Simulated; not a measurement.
Input

```yaml
crystal:
  lattice:
    - [0.0, 2.4444839662, 2.4444839662]
    - [2.4444839662, 0.0, 2.4444839662]
    - [2.4444839662, 2.4444839662, 0.0]
  atoms:
    - { symbol: V, position: [0.125, 0.125, 0.125] }
    - { symbol: V, position: [0.875, 0.875, 0.875] }
hamiltonian:
  xc: lda
  pseudopotentials:
    kind: paw
    paw:
      V: "pseudopotentials/V.paw"
basis:
  ecutwfc: 420
  fft_grid_basis: typed
kpoints:
  mp_grid: { grid: [17, 17, 17], shift: [0, 0, 0] }
magnetization:
  spin_polarized: false
scf:
  occupations: { method: fermi_dirac, width: 0.1 }
output:
  stress: true
```

Output

```
Warning: the record states the generating functional pbe (its physics header spells it `PBE`), which answers neither for hamiltonian.xc's functional nor for the lda family's — results may be inconsistent (PPs are generated against a specific XC)
Engine: dft, aarch64-unknown-linux-gnu
Pseudopotentials: kind: paw
Pseudopotential: V, paw, valence charge 13, recommended cutoff 420 eV (normal) 
Functional definition: SPW92
  exchange = slater_x
  correlation = pw_c
Crystal: 2 atoms, lattice volume = 29.214 Å³
Basis set: ecut = 420 eV, 537 PW (Γ)
Bands: 17, of which v1, the nominal top of the filled ones, is band 13 counted from 1 (12 counted from 0)
Symmetry: 48 space group operations
Space group: Fd-3m (ITA 227), of the structure as read, at distance tolerance 3.1e-5 Å
k-points: 165 of 4913
Non-local potential: V, projectors of the file, l = 0: 3, l = 1: 2, l = 2: 3, l = 3: 1
PAW form: soft (Blöchl's): semilocal exchange-correlation on the pseudo side does not see the compensation charge
PAW frozen core: V, regenerated for the run's functional, and the local potential with it (the file was generated under x = pbe(κ = 0.804, μ = 0.2195149727645171), c = pbe(β = 0.06672455060314922))
PAW one-centre angular grid: V, 590 points (default); XC on 64 Gauss nodes
Initial density: superposition of atomic densities (neutral atoms: chi_scale 0, normalization atom), corrected by the library's trained network
Initial wavefunctions: pseudopotential atomic-orbital guess
Functional: x = slater, c = lda
SCF iter   1: F=—  HF=-5716.012274 eV  |F-HF|=—  |Δ(HF+E_count)|=         —  Δρ=1.47e-2  dr2=2.38e-2  ethr=1.77e-3  ⟨swp⟩=3.2  Hψ=11185  notcnv=0
SCF iter   2: F=—  HF=-5716.006200 eV  |F-HF|=—  |Δ(HF+E_count)|=   6.07e-3  Δρ=6.93e-3  dr2=4.27e-3  ethr=9.15e-5  ⟨swp⟩=2.6  Hψ=5580  notcnv=0
SCF iter   3: F=—  HF=-5716.006204 eV  |F-HF|=—  |Δ(HF+E_count)|=   4.57e-6  Δρ=1.39e-3  dr2=1.91e-4  ethr=1.64e-5  ⟨swp⟩=2.4  Hψ=4341  notcnv=0
SCF iter   4: F=—  HF=-5716.006265 eV  |F-HF|=—  |Δ(HF+E_count)|=   6.10e-5  Δρ=1.80e-4  dr2=5.37e-6  ethr=7.33e-7  ⟨swp⟩=1.2  Hψ=2968  notcnv=0
SCF iter   5: F=—  HF=-5716.006277 eV  |F-HF|=—  |Δ(HF+E_count)|=   1.14e-5  Δρ=2.84e-5  dr2=1.29e-7  ethr=2.07e-8  ⟨swp⟩=2.6  Hψ=4790  notcnv=0
SCF iter   6: F=-5716.006277 eV  HF=-5716.006277 eV  |F-HF|=5.72e-10  |Δ(HF+E_count)|=   7.69e-8  Δρ=6.13e-6  dr2=8.98e-9  ethr=3.85e-10  ⟨swp⟩=3.3  Hψ=8027  notcnv=0
SCF 1 converged in 6 iterations: F = -5716.006277 eV  dr2 = 8.98e-9
SCF converged after 6 iterations
Free energy (F): -5716.006277 eV
Harris-Foulkes:  -5716.006277 eV  (|F-HF|=5.72e-10)
Internal energy: -5715.884661 eV  (E = F + TS)
E sigma→0 (E₀):  -5715.945469 eV
Entropy (-TS):   -0.121615 eV (-60.808 meV/atom)
Fermi energy:    14.820527 eV
--- Per-component energies (eV) ---
  E_band       = -326.605821
  E_kinetic    = 684.817768
  E_local      = -2323.504784  (includes V_loc(G=0)·N_el)
  E_nonlocal   = -64.465729
  E_hartree    = 1061.469659
  E_xc         = -258.144629
  E_vxc        = -329.136176  (∫ρ·V_xc dr)
  E_paw        = -2135.408969  (= ΣΔE_a)
  E_vpaw       = -417.260764  (= ΣTr[D̂ρ^β])
  E_aug_tail   = 0.000480  (compensation charges beyond the density's cutoff)
  E_ewald      = -2681.340757
  E_core_change = 0.692300  (= ΣΔE_core)
  E_smearing   = -0.121615  (= −TS)
  E_closure    = 0.000000  (closes the sum)
  Σ components = -5716.006277   (vs F -5716.006277, Δ=0.00e0)
--- Stress (GPa, compression-positive) ---
       12.964961      -0.000000      -0.000000
       -0.000000      12.964961       0.000000
       -0.000000       0.000000      12.964961
  P = ⅓ Tr σ = 12.9650 GPa (129.650 kbar)
```

The run behind this (2 atoms in its input) took 1.7 s of wall time on 2 threads (processor not recorded). The program was a development build.
